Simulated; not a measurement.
A 12-atom cell of Hf₃SiO₈ built on the anatase structure (relaxed group Cm): a single-point calculation in a plane-wave code (PBE+SOC). The geometry is the r2SCAN minimum.

```yaml
crystal:
  lattice:
    - [5.4177639387, -1.9593191009, 0.0779501205]
    - [5.4177639387, 1.9593191009, 0.0779501205]
    - [-2.7983257662, 0.0, 7.105208144]
  atoms:
    - { symbol: Hf, position: [-0.0217389269, -0.0217389269, -0.0131800402] }
    - { symbol: Hf, position: [0.2576044478, 0.2576044478, 0.3695028199] }
    - { symbol: O, position: [0.4643308254, 0.4643308254, 0.4758664062] }
    - { symbol: O, position: [0.2206478758, 0.2206478758, 0.0917280282] }
    - { symbol: O, position: [0.052422021, 0.052422021, 0.2680872194] }
    - { symbol: O, position: [0.8035580638, 0.8035580638, 0.4125857487] }
    - { symbol: Hf, position: [0.0112465857, 0.0112465857, 0.5083968584] }
    - { symbol: Si, position: [0.2408226388, 0.2408226388, 0.8741853549] }
    - { symbol: O, position: [0.4162477127, 0.4162477127, 0.9560495482] }
    - { symbol: O, position: [0.2177046537, 0.2177046537, 0.6293029659] }
    - { symbol: O, position: [0.0634513191, 0.0634513191, 0.7901987958] }
    - { symbol: O, position: [0.7737027829, 0.7737027829, 0.8872762946] }
kpoints:
  mp_grid: { grid: [8, 8, 4] }
  band_path:
    path:
      - [0.0, 0.0, 0.0]
      - [-0.2873444405, 0.2873444405, 0.0]
      - [-0.7126555595, -0.2873444405, 0.0]
      - [-0.5, -0.5, 0.0]
      - [-0.5, -0.5, 0.5]
      - [-0.7313638521, -0.2686361479, 0.5]
      - [-0.2686361479, 0.2686361479, 0.5]
      - [0.0, 0.0, 0.5]
      - [-0.5, 0.0, 0.5]
      - [0.239583, -0.25, -0.5]
    npoints: 1
hamiltonian:
  xc: pbe
scf:
  occupations: { method: fixed }
  n_extra_bands: 14
magnetization:
  noncollinear: true
  spin_orbit: true
output:
  forces: true
  stress: true
  eigenvalues: true
```

The output follows, shortened, with numbered blanks.
```
scf.n_extra_bands = 14 over 130 filled bands (N_el = 130.0): the run solves 144 bands
Functional definition: PBE
Crystal: 12 atoms, lattice volume = 151.700 Å³
Basis set: ecut = 420 eV, 3005 PW (Γ)
Symmetry: 2 space group operations + 2 with time reversal
Magnetic group: BNS 8.33 (UNI 40)
k-points: 78 of 256 (time reversal used)
Projection manifold: j_resolved (fully-relativistic pseudo-atomic orbitals)
SCF converged after 14 iterations
Magnetization: |M| = 0.0000 μB,  M = (+0.0000, +0.0000, +0.0000) μB
Free energy (F): -52413.114074 eV
[1]
--- Forces (eV/Å), atoms counted from 1 ---
  atom   1  Hf      0.07174      0.00000      0.04778
  atom   2  Hf    -0.03151      0.00000      0.00005
  atom   3  O       0.06892      0.00000      0.01177
  atom   4  O     -0.05487      0.00000      0.12528
  atom   5  O     -0.05165      0.00000    -0.03175
  atom   6  O     -0.07776      0.00000      0.01217
  atom   7  Hf    -0.01692      0.00000    -0.04997
  atom   8  Si    -0.01239      0.00000    -0.03715
  atom   9  O       0.16457      0.00000      0.05679
  atom  10  O       0.13310      0.00000    -0.09378
  atom  11  O     -0.12681      0.00000    -0.01353
  atom  12  O     -0.06644      0.00000    -0.02767
--- Stress (GPa, compression-positive) ---
[2]
--- Band table (eV; the first three rows and the last of 78) ---
[3]
```

The rows of the band table are 0: (0, 0, 0) = Γ, 1: (0, 0, 1/4), 2: (0, 0, -1/2) = A, 77: (-1/2, -1/2, -1/2) = M₂.

Task: What stood in the gaps? They hold the stress, the Fermi energy and the band table.

Result:
```
[1]
Fermi energy:    10.401713 eV
[2]
        5.186441       0.000000       0.149885
        0.000000       4.558670       0.000000
        0.149886       0.000000       4.943336
  P = ⅓ Tr σ = 4.8961 GPa (48.961 kbar)
[3]
  k-point 0: bands = […, 9.1910, 9.1910, 9.4606, 9.4606, 9.7911, 9.7911, 9.8441, 9.8441, 14.4098, 14.4098, 14.8421, 14.8421, 15.5197, 15.5197, …]
  k-point 1: bands = […, 9.2185, 9.2314, 9.4860, 9.5191, 9.6442, 9.6531, 9.8349, 9.8413, 14.5977, 14.6421, 15.0569, 15.1242, 15.4297, 15.4906, …]
  k-point 2: bands = […, 9.2951, 9.2951, 9.4581, 9.4581, 9.5629, 9.5629, 9.8205, 9.8205, 14.9543, 14.9543, 15.1976, 15.1976, 15.3013, 15.3013, …]
  k-point 77: bands = […, 9.2786, 9.2786, 9.5512, 9.5512, 9.6472, 9.6472, 9.8028, 9.8028, 14.9294, 14.9294, 14.9854, 14.9854, 15.0904, 15.0904, …]
```
The trailing digits, and the zero of the energies, depend on the potentials and thresholds.

PBE+SOC gives an indirect gap of 4.01 eV, from k = (0.240, -1/4, -1/2) to Γ; the least direct gap is 4.22 eV at L₂. The mean pressure at these positions is +4.90 GPa, compression counted positive. The largest force is 0.17 eV/Å.

Wall time 20 s on 1 × NVIDIA H100 80GB HBM3 with 2 threads of AMD EPYC 7R13 Processor (Zen 3), on a shared host, load about 0.7 per core; peak host memory 1.4 GiB.

Simulation only: non-magnetic, and no claim that this is the phase found in nature.
